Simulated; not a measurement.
ScB3N4, ordered on the wurtzite lattice (Pm) with 8 atoms a cell (no longer in that coordination) was put through the program (plane waves). The geometry is the r2SCAN minimum.

Structure:
```xyz
8
Lattice="4.4560 0.0000 -0.0348 0.0000 2.6453 0.0000 -0.0369 0.0000 5.5346" Properties=species:S:1:pos:R:3 pbc="T T T"
B     0.1676    0.0000    4.0972
B    -0.4621    1.3226    1.0857
B     2.4430    1.3226    4.6214
Sc    2.0645    0.0000    2.0738
N     3.1609    0.0000    4.0792
N     2.5785    1.3226    0.6371
N     0.9372    1.3226    4.0567
N     0.1029    0.0000    1.4003
```

What the program printed (shortened):
```
scf.n_extra_bands = 6 over 20 filled bands (N_el = 40.0): the run solves 26 bands
Pseudopotential: B, paw, valence charge 3, recommended cutoff 420 eV
Pseudopotential: Sc, paw, valence charge 11, recommended cutoff 420 eV
Pseudopotential: N, paw, valence charge 5, recommended cutoff 420 eV
Crystal: 8 atoms, lattice volume = 65.235 Å³
Basis set: ecut = 420 eV, 1289 PW (Γ)
Bands: 26, of which v1, the nominal top of the filled ones, is band 20 counted from 1 (19 counted from 0)
Symmetry: 2 space group operations
Space group: Pm (ITA 6)
k-points: 120 of 360 (time reversal used)
preconditioner: auto → none  [insulator: Δε(μ)=0.885 eV  σ=0.020 eV  ℏωp=28.3 eV]
SCF 1 converged in 6 iterations: F = -4146.908629 eV  dr2 = 3.54e-8
Free energy (F): -4146.908629 eV
Fermi energy:    10.748415 eV
--- Forces (eV/Å), atoms counted from 1 ---
  atom   1  B       0.09609      0.00000    -0.03697
  atom   2  B       0.03956      0.00000      0.02066
  atom   3  B     -0.04093      0.00000    -0.12883
  atom   4  Sc      0.05142      0.00000      0.12006
  atom   5  N     -0.08182      0.00000      0.05049
  atom   6  N     -0.14318      0.00000    -0.13819
  atom   7  N       0.00788      0.00000      0.07982
  atom   8  N       0.07107      0.00000      0.03307
--- Stress (GPa, compression-positive) ---
        4.020656       0.000000       0.410390
        0.000000       4.013177       0.000000
        0.410409       0.000000       2.928124
  P = ⅓ Tr σ = 3.6540 GPa (36.540 kbar)
--- Band table (eV; the first three rows and the last of 120) ---
  k-point 0: bands = […, 7.1335, 8.0385, 8.2796, 8.6504, 9.4175, 10.2682, 11.2574, 14.7453, 14.8598, 15.0068, …]
  k-point 1: bands = […, 7.0699, 7.9386, 8.2835, 8.6852, 9.3548, 10.2914, 11.2871, 14.4821, 14.8668, 15.1398, …]
  k-point 2: bands = […, 6.8087, 7.9144, 8.2908, 8.7738, 9.2225, 10.3381, 11.3211, 14.3572, 14.8814, 14.9113, …]
  k-point 119: bands = […, 5.7710, 7.2316, 7.5335, 8.3306, 8.5556, 8.9518, 11.1804, 13.2161, 14.4803, 14.5570, …]
```

Task: Write the input file that gave this output, leaving the band path aside.

Result:
```yaml
crystal:
  # lattice and atoms as above
kpoints:
  mp_grid: { grid: [6, 10, 6] }
hamiltonian:
  xc: pbe
scf:
  occupations: { method: fermi_dirac, width: 0.02 }
  n_extra_bands: 6
output:
  forces: true
  stress: true
  eigenvalues: true
```
The compression on the r2SCAN cell fits PBE, which tends to larger cells. A single point prints forces and stress when the output block asks for them. The lines shown narrow the functional down without fixing it; this is the one that was run. Not every key shows in the log; this is the file that was used, less any keys that only write grids.

Run as `dft run input.yaml --threads 4 --pin off --max-ram 6451MiB --backend cpu --events-out ev --progress --plain --runs-dir out`. Wall time 5 s on 4 threads of Intel(R) Xeon(R) Platinum 8488C (Sapphire Rapids), with other jobs on the host; peak host memory 0.52 GiB.

The calculation is spin-unpolarised, and the structure need not be a phase that has been made.
